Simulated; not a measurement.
# Charge transition levels of Ge started on a F site in rocksalt NaF

Supercell of 64 atoms (a = 9.260 Å, b = 9.260 Å, c = 9.260 Å, α = 90.00°, β = 90.00°, γ = 90.00°), the single k point (¼, ¼, ¼) without its symmetry partners, the program with PAW and plane waves, without spin–orbit coupling. Each charge state was relaxed with PBEsol; other functionals are single points on PBEsol atoms; where several starts ran, each row takes the lowest. The valence top and gap of the host come from its small cell on a dense mesh, with the band extrema sought between the mesh points, lined up by the mean potential. Energies hold the monopole and alignment terms (assumed dielectric constant 5.1) and put the Fermi level at the host's valence top.

PBEsol (host gap 6.20 eV):

| charge | energy less that of q = 0 (eV) | moment (μB) | nearest atoms to the placed atom or the middle of the vacant sites (Å) |
| --- | --- | --- | --- |
| 0 | 0.000 | 3.0 | Na 2.58, Na 2.58, Na 2.58, Na 2.58, Na 2.58, Na 2.58 |
| −1 | 6.092 | 2.0 | Na 2.55, Na 2.55, Na 2.55, Na 2.55, Na 2.56, Na 2.56 |
| −2* | 13.411 | 1.0 | Na 2.53, Na 2.53, Na 2.54, Na 2.54, Na 2.54, Na 2.54 |
| −3* | 21.628 | 0 (no spin) | Na 2.52, Na 2.52, Na 2.52, Na 2.52, Na 2.52, Na 2.52 |

(1) Where do the PBEsol transition levels lie? A level (q/q′) is [E(q′) − E(q)]/(q − q′).

HSE06 (host gap 8.50 eV):

```csv
charge,energy less that of q = 0 (eV),moment (μB),nearest atoms to the placed atom or the middle of the vacant sites (Å)
0,0.000,3.0,"Na 2.58, Na 2.58, Na 2.58, Na 2.58, Na 2.58, Na 2.58"
−1,7.852,2.0,"Na 2.55, Na 2.55, Na 2.55, Na 2.55, Na 2.56, Na 2.56"
−2,17.102,1.0,"Na 2.53, Na 2.53, Na 2.54, Na 2.54, Na 2.54, Na 2.54"
−3,27.385,0 (no spin),"Na 2.52, Na 2.52, Na 2.52, Na 2.52, Na 2.52, Na 2.52"
```

(2) Where do the HSE06 transition levels lie? A level (q/q′) is [E(q′) − E(q)]/(q − q′).

(3) By HSE06 the formation energies against the elements at the valence top are 10.68 eV (q = 0), 18.53 eV (q = −1), 27.78 eV (q = −2), 38.06 eV (q = −3). Which of these states is stable with the Fermi level 6.38 eV above the valence top?

* the charge sits partly or wholly in a band of the host, so this cell can't place a level with this state, and a match or miss with it says little.

A level within a few tenths of an eV of an edge may be shallow, or near the edge only because that functional's gap is too small. A cell of this size at one k point can't place a shallow carrier.

Semilocal functionals tend to spread a hole or an electron that a hybrid traps, and a hybrid on PBEsol atoms lacks the distortion that traps it.

The alignment term reaches 0.46 eV here, and the levels are uncertain by a good part of that.

By PBEsol the host's top filled band at this k point lies 0.04 eV below the valence top and its lowest empty band 0.55 eV above the conduction edge. A charge in those bands shifts the levels by as much, and the point-charge term doesn't apply to it.

A level outside the gap means that one of its two charge states isn't stable for a Fermi level in the gap, in this cell.

## Answers

(1) Among the charges computed, from the valence top: (0/−1) at 6.09 eV; (−1/−2) at 7.32 eV (with a starred state), above the gap; (−2/−3) at 8.22 eV (with a starred state), above the gap.

(2) Among the charges computed, from the valence top: (0/−1) at 7.85 eV; (−1/−2) at 9.25 eV, above the gap; (−2/−3) at 10.28 eV, above the gap.

(3) E(q) + q·E_F gives 10.68 eV (q = 0), 12.15 eV (q = −1), 15.02 eV (q = −2), 18.92 eV (q = −3), so q = 0 (charges beyond the list could lie lower).

The moments of 3.0 and 2.0 μB for q = 0 and −1 fit a Ge 4p shell holding three and then four electrons. Neutral Ge on the fluoride site is thus formally Ge⁻, with a half-filled shell favoured by exchange. The next electron must pair in an already negative shell, which explains why HSE06 puts (0/−1) high in the gap, at 7.85 eV. Ge is therefore a deep acceptor that takes an electron only when the Fermi level is close to the conduction edge, and not a source of holes. The PBEsol level lies too near that edge to confirm this independently. The slight contraction of the Na shell from q = 0 to −1 suggests that stronger attraction to the cations outweighs the growth of the anion.

The neutral formation energy of 10.68 eV reflects the loss of strong Na–F ionic bonding to a larger, much less electronegative atom. Because it refers to elemental fluorine, fluorine-poor conditions would lower this cost without moving the transition levels.

Timing: 20 timed runs behind this needed 0.2 s to 4 min of wall time each (median 14 s), on 2 to 8 threads of AMD EPYC 7R13 or Arm Neoverse V2 (where recorded), plus one NVIDIA GB300 or H100 GPU for 10 of the runs. For example: PBEsol single point (6 runs), 0.2 to 20 s each on 7 to 8 threads, plus one NVIDIA GB300 GPU for one of the runs; PBEsol relaxation (3 runs, 64 atoms), 6.9 to 24 s each on one NVIDIA GB300 or H100 GPU, with 2 to 8 threads; HSE06 single point (10 runs), 4.3 s to 4 min each on 2 to 8 threads, plus one NVIDIA GB300 or H100 GPU for 5 of the runs. The times give a sense of scale, and aren't a controlled comparison. Some machines were shared, so the times are rough. The program was a development build.
